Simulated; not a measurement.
# LaSe: pressure and energy above zero pressure cell as volume per atom varies

Results calculated with an electronic-structure code, not measured. Plane-wave density functional theory, PAW datasets, Gaussian smearing 0.05 eV: one cell with all forces under 0.002 eV/angstrom; stress (xx yy zz yz xz xy) and pressure positive in compression; spin moments; energy counted from the lowest of this functional's runs near zero pressure.

Cell of the first row (space group Fm-3m, No. 225):
```
cell vectors (Å)
   0.0000     2.9791     2.9791
   2.9791     0.0000     2.9791
   2.9791     2.9791     0.0000
atoms (fractions of the cell vectors)
La  0.50000  0.50000  0.50000
Se  0.00000  0.00000  0.00000
```

Settings of every row: functional PBE; exact exchange fraction 0; fraction rule fixed; exchange screening 0 Å⁻¹; dispersion D4; spin treatment none; moment partition spheres; spin axis none; wave cutoff 420 eV; k mesh 6x6x6; SCF start atoms; lower state search light; symmetry use detected.

Atom first moment, atom hubbard u: 0 on all atoms.

Limits: no spin-orbit coupling, which matters for these elements.

```csv
row,volume per atom (Å³),pressure (GPa),energy above zero pressure cell (meV per atom),dispersion energy (meV per atom)
1,26.441,3.42,11.5,-392.3
2,26.992,1.65,2.87,-384
3,27.543,0.07,0,-376
4,27.653,-0.23,0.06,-374.4
5,28.093,?,?,?
6,28.644,-2.61,9.13,-361
```

Question: what pressure and energy above zero pressure cell should row 5 give?

Worked fit of pressure. Take u = (V_r/V)^(2/3) − 1 with V_r = 27.543 Å³ an atom, which is twice the finite (Eulerian) strain; such expansions in the strain, on which the Birch-Murnaghan equation of state is built, carry the rest volume and the bulk modulus. The shown rows have u = 0.0276, 0.01356, 0, -0.00265, -0.02579. Least squares give pressure = 0.067 + 112.34 × u + 331 × u² GPa; a straight line predicts inner rows, each left out in turn, worse (root mean square 0.12 against 0.0034 GPa). All shown rows lie on it to the printed digit. The pressure vanishes at u = -0.0006, or V = 27.57 Å³ an atom, and there the bulk modulus at fixed shape and fractions is B = −V dP/dV = (2/3)(1 + u) dP/du = 74.6 GPa. The withheld row has u = -0.01309, so the fit gives 0.067 + 112.34 × (-0.01309) + 331 × (-0.01309)² = -1.35 GPa.

The calculation gave -1.35 GPa. The fit meets it to the printed digit.

Worked fit of energy above zero pressure cell. Take u = (V_r/V)^(2/3) − 1 with V_r = 27.543 Å³ an atom, which is twice the finite (Eulerian) strain; such expansions in the strain, on which the Birch-Murnaghan equation of state is built, carry the rest volume and the bulk modulus. The shown rows have u = 0.0276, 0.01356, 0, -0.00265, -0.02579. Least squares give energy above zero pressure cell = −0.006 + 18.01 × u + 14440 × u² meV per atom; a straight line predicts inner rows, each left out in turn, worse (root mean square 5 against 0.024 meV per atom). The rows lie off it by 0.01, -0.02, 0.01, 0.01, 0.00. Its lowest point lies at u = -0.0006, or V = 27.57 Å³ an atom, and the curvature there gives the bulk modulus at fixed shape and fractions, B = (4/9)(1 + u)² E″(u)/V = 74.5 GPa. The withheld row has u = -0.01309, so the fit gives −0.006 + 18.01 × (-0.01309) + 14440 × (-0.01309)² = 2.23 meV per atom.

The calculation gave 2.27 meV per atom. The fit lies 0.04 meV per atom (1.8 % of the value, 0.35 % of the column's range) below it; its largest miss of a shown row is 0.02 meV per atom.

The other values of row 5: dispersion energy -368.3 meV per atom.

Time and hardware: 6 timed runs behind this (inputs of 2 atoms) needed 0.37 to 0.41 s of wall time each (median 0.38 s), on 4 threads of Intel Xeon Platinum 8488C (Sapphire Rapids). Launch command: `dft run input.yaml --threads 4 --pin off --max-ram 6144MiB --backend cpu --events-out ev --progress --plain --runs-dir out`. The hosts were shared with other jobs. The program was a development build.
